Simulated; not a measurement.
**Formation energy of Te₂Au**

```xyz
3
Lattice="3.6633 -2.1195 -0.0002 3.6633 2.1195 -0.0002 -0.0037 0.0000 5.1702" Properties=species:S:1:pos:R:3 pbc="T T T"
Te    4.9606    0.0000    1.4944
Te    2.3622    0.0000    3.6755
Au    0.0000    0.0000    0.0000
```

The cell comes from a relaxation on PAW files under the same functional, begun from a database entry that needn't be the ground state.

All numbers are PBE results (scalar-relativistic) from the program, with a Γ-centred 10×10×7 k mesh, Fermi–Dirac smearing of 0.05 eV, no spin polarisation. Methods: LAPW: all electrons, basis error target 0.5 meV/atom; PAW: frozen-core files, cutoff 420 eV; crystal datasets: all electrons, by PAW datasets that the program makes for each cell.

The elements are taken as Au fcc, Te trigonal Te, each relaxed on PAW files under the same functional and computed by the same method as the compound; zero-point and thermal terms are left out. PBE lacks dispersion, which leaves layered or molecular solids underbound, be they references or the compound itself.

Spin–orbit coupling is left out, which matters for the heavy atoms.

Problem. Give the formation energy by each method, with the residual pressure at this cell and the LAPW gap.

Solution. 

```
          method  ΔE(formation) (eV/atom)  P at this cell (GPa)  gap (eV)
            LAPW                   -0.072                  0.01      0.00
             PAW                   -0.073                  0.01         –
crystal datasets                   -0.072                  0.01         –
```

Problem. Give the LAPW value for one formula unit in kJ/mol.

Solution. -0.072 eV/atom × 3 atoms × 96.485 kJ/(mol·eV) = -20.8 kJ/mol, at zero temperature and without zero-point motion.

Timing: 3 timed runs behind this (inputs of 3 atoms) took 28 s to 4.3 min of wall time each, on one thread of Arm Neoverse V1. Launch command: `dft run input.yaml --threads 1 --pin off --max-ram 3072MiB --backend cpu --events-out ev --progress --plain --runs-dir out`. The hosts were shared with other jobs. The program was a development build.
